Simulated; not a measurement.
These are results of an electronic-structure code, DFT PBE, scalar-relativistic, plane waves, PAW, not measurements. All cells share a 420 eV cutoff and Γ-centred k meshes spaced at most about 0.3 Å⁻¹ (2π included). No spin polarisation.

These are static total energies at zero pressure.

Two relaxed structures of ScAl3N4:

A. Space group P-43m (No. 215), cubic, a = 4.529 Å. Sc is surrounded by 4 N at 2.06 Å; around Al lie 4 N at 1.93 Å; N is surrounded by 3 Al at 1.93 Å and 1 Sc at 2.06 Å.

B. Space group P-4m2 (No. 115), tetragonal, a = 3.194 Å, c = 9.088 Å. Sc is surrounded by 4 N at 2.07 Å; Al on a site of symmetry 2mm has 4 N at 1.92–1.93 Å; Al on a site of symmetry -4m2 is surrounded by 4 N at 1.92 Å; N on its first site has 4 Al at 1.92 Å; N on its second site is surrounded by 2 Al at 1.93 Å and 2 Sc at 2.07 Å.

Task: Which placement of the atoms is lower in energy, and by how much?

Result: B is lower, by 19 meV/atom. The two share one framework of sites and differ in which element sits where. A has Sc and Al ordered on zinc blende sites, space group P-43m (No. 215), 11.6 Å³/atom and a gap of 3.26 eV on its mesh; B has Sc and Al ordered on zinc blende sites, space group P-4m2 (No. 115), 11.6 Å³/atom and a gap of 2.62 eV. Counting N atoms around Al and Sc (those within 1.25 times the shortest such distance or 1.15 times the sum of covalent radii), A and B both have Sc 4, Al 4. Both come from invented guesses.

Kohn–Sham gaps at this level usually fall short of measured ones. Cells relaxed within their symmetry can be saddle points.
